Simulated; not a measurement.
An input:

```yaml
crystal:
  lattice:
    - [2.6896628781, 0.0, 0.0]
    - [-1.3448314391, 2.3293163801, 0.0]
    - [0.0, 0.0, 4.2375458285]
  atoms:
    - { symbol: Os, position: [0.3333333333, 0.6666666667, 0.25] }
    - { symbol: Os, position: [0.6666666667, 0.3333333333, 0.75] }
hamiltonian:
  xc: rpbe
  pseudopotentials:
    kind: paw
    paw:
      Os: "pseudopotentials/Os.paw"
basis:
  ecutwfc: 420
  fft_grid_basis: typed
kpoints:
  mp_grid: { grid: [21, 21, 12], shift: [0, 0, 0] }
magnetization:
  spin_polarized: false
scf:
  occupations: { method: fermi_dirac, width: 0.1 }
output:
  stress: true
```

and its output:

```
Engine: dft, x86_64-unknown-linux-gnu
Pseudopotentials: kind: paw
Pseudopotential: Os, paw, valence charge 16, recommended cutoff 420 eV (normal) 
Functional definition: RPBE
  parameter kappa = 0.804
  parameter beta = 0.06672455060314922
  exchange = rpbe_x(kappa = kappa, mu = beta*pi^2/3)
  correlation = pbe_c(beta = beta)
Crystal: 2 atoms, lattice volume = 26.549 Å³
Basis set: ecut = 420 eV, 537 PW (Γ)
Bands: 20, of which v1, the nominal top of the filled ones, is band 16 counted from 1 (15 counted from 0)
Symmetry: 24 space group operations
Space group: P63/mmc (ITA 194), of the structure as read, at distance tolerance 3.0e-5 Å
k-points: 336 of 5292
Non-local potential: Os, projectors of the file, l = 0: 3, l = 1: 2, l = 2: 2, l = 3: 1
PAW form: soft (Blöchl's): semilocal exchange-correlation on the pseudo side does not see the compensation charge
PAW frozen core: Os, regenerated for the run's functional, and the local potential with it (the file was generated under x = pbe(κ = 0.804, μ = 0.2195149727645171), c = pbe(β = 0.06672455060314922))
PAW one-centre angular grid: Os, 590 points (default); XC on 64 Gauss nodes
Initial density: superposition of atomic densities (neutral atoms: chi_scale 0, normalization atom), corrected by the library's trained network
Initial wavefunctions: pseudopotential atomic-orbital guess
Functional: x = rpbe, c = pbe(β = 0.06672455060314922)
SCF iter   1: F=—  HF=-22795.183973 eV  |F-HF|=—  |Δ(HF+E_count)|=         —  Δρ=9.36e-3  dr2=7.33e-3  ethr=1.77e-3  ⟨swp⟩=4.8  Hψ=26233  notcnv=0
SCF iter   2: F=—  HF=-22795.187575 eV  |F-HF|=—  |Δ(HF+E_count)|=   3.60e-3  Δρ=5.54e-3  dr2=2.59e-3  ethr=2.29e-5  ⟨swp⟩=1.9  Hψ=11350  notcnv=0
SCF iter   3: F=—  HF=-22795.189308 eV  |F-HF|=—  |Δ(HF+E_count)|=   1.73e-3  Δρ=2.55e-4  dr2=9.23e-6  ethr=8.09e-6  ⟨swp⟩=2.0  Hψ=9420  notcnv=0
SCF iter   4: F=—  HF=-22795.189314 eV  |F-HF|=—  |Δ(HF+E_count)|=   6.09e-6  Δρ=5.67e-5  dr2=4.48e-7  ethr=2.88e-8  ⟨swp⟩=2.1  Hψ=9840  notcnv=0
iter 5 did not close the SCF: its close was put off for the readings that it lacked (scf_convergence_deferred on its scf_iter line)
SCF iter   5: F=-22795.189314 eV  HF=-22795.189314 eV  |F-HF|=1.98e-9  |Δ(HF+E_count)|=   8.89e-9  Δρ=6.53e-6  dr2=6.81e-9  ethr=1.40e-9  ⟨swp⟩=2.1  Hψ=9916  notcnv=0
SCF iter   6: F=-22795.189314 eV  HF=-22795.189314 eV  |F-HF|=4.37e-11  |Δ(HF+E_count)|=  9.71e-10  Δρ=1.22e-6  dr2=1.82e-10  ethr=2.13e-11  ⟨swp⟩=1.9  Hψ=20724  notcnv=0
SCF 1 converged in 6 iterations: F = -22795.189314 eV  dr2 = 1.82e-10
SCF converged after 6 iterations
Free energy (F): -22795.189314 eV
Harris-Foulkes:  -22795.189314 eV  (|F-HF|=4.37e-11)
Internal energy: -22795.150918 eV  (E = F + TS)
E sigma→0 (E₀):  -22795.170116 eV
Entropy (-TS):   -0.038396 eV (-19.198 meV/atom)
Fermi energy:    27.791665 eV
--- Per-component energies (eV) ---
  E_band       = -79.441480
  E_kinetic    = 1130.497399
  E_local      = -1461.454748  (includes V_loc(G=0)·N_el)
  E_nonlocal   = -4.451934
  E_hartree    = 622.899333
  E_xc         = -536.514090
  E_vxc        = -571.531354  (∫ρ·V_xc dr)
  E_paw        = -18050.401337  (= ΣΔE_a)
  E_vpaw       = -418.299405  (= ΣTr[D̂ρ^β])
  E_aug_tail   = -0.000131  (compensation charges beyond the density's cutoff)
  E_ewald      = -4495.677895
  E_core_change = -0.047515  (= ΣΔE_core)
  E_smearing   = -0.038396  (= −TS)
  E_closure    = 0.000000  (closes the sum)
  Σ components = -22795.189314   (vs F -22795.189314, Δ=0.00e0)
--- Stress (GPa, compression-positive) ---
       37.765173      -0.000000       0.000000
        0.000000      37.765173       0.000000
        0.000000       0.000000      41.646916
  P = ⅓ Tr σ = 39.0591 GPa (390.591 kbar)
```

Time and hardware: a run of the RPBE equation of state behind this (2 atoms in its input) needed 1.2 s (wall time) on 4 threads (processor not recorded). The program was a development build.
